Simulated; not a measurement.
The calculation used DFT PBE, scalar-relativistic, plane waves, PAW. All cells share a 420 eV cutoff and Γ-centred k meshes spaced at most about 0.3 Å⁻¹ (2π included). No spin polarisation.

All energies are static (0 K, no zero-point motion).

Compare these two cells of Mg₃CdSe₄, each relaxed at this level.

A.

```
Mg Cd Se
1.0
     4.28093    0.00000    0.00000
     0.00000    4.27653    6.03160
     0.00000   -4.27653    6.03160
Mg Cd Se
3 1 4
Direct
  0.00000 0.99922 0.99922
  0.50000 0.99791 0.50192
  0.50000 0.50192 0.99791
  0.00000 0.50076 0.50076
  0.50000 0.36896 0.36896
  0.00000 0.37211 0.88387
  0.00000 0.88387 0.37211
  0.50000 0.87526 0.87526
```

B.

```
Mg Cd Se
1.0
     4.28406    0.00000    0.00000
     0.00000    4.28406    0.00000
     0.00000    0.00000   12.03726
Mg Cd Se
3 1 4
Direct
  0.00000 0.00000 0.75461
  0.50000 0.50000 0.00000
  0.00000 0.00000 0.24539
  0.50000 0.50000 0.50000
  0.50000 0.00000 0.12270
  0.00000 0.50000 0.36708
  0.50000 0.00000 0.63292
  0.00000 0.50000 0.87730
```

Problem. Which arrangement of the elements on these sites is preferred, and by what margin?

Solution. They are level within the accuracy (under 1 meV/atom apart). The two share one framework of sites and differ in which element sits where. A has Mg and Cd ordered on zinc blende sites, space group Amm2 (No. 38), 27.6 Å³/atom and a gap of 1.78 eV on its mesh; B has Mg and Cd ordered on zinc blende sites, space group P-4m2 (No. 115), 27.6 Å³/atom and a gap of 1.87 eV. Counting Se atoms around Cd and Mg (those within 1.25 times the shortest such distance or 1.15 times the sum of covalent radii, 1.27 where that leaves under three), A and B both have Mg 4, Cd 4. In A, Mg on a site of symmetry mm2 has 4 Se at 2.60–2.61 Å; around Cd lie 4 Se at 2.67 Å; Se on a site of symmetry mm2 has 2 Mg at 2.59 Å and 2 Cd at 2.67 Å; 3 more sites not described. In B, Mg on a site of symmetry 2mm is surrounded by 4 Se at 2.60 Å; around Cd lie 4 Se at 2.67 Å; Se on its first site has 4 Mg at 2.60 Å; 2 more sites not described. Both come from invented guesses. Shaken at random and relaxed again, B came back. Checks on B: phonons real on a 2×2×1 q mesh, imaginary between its points (to 12i cm⁻¹, which can come from the interpolation).

Kohn–Sham gaps at this level usually fall short of measured ones. Cells without such a test can be saddle points.
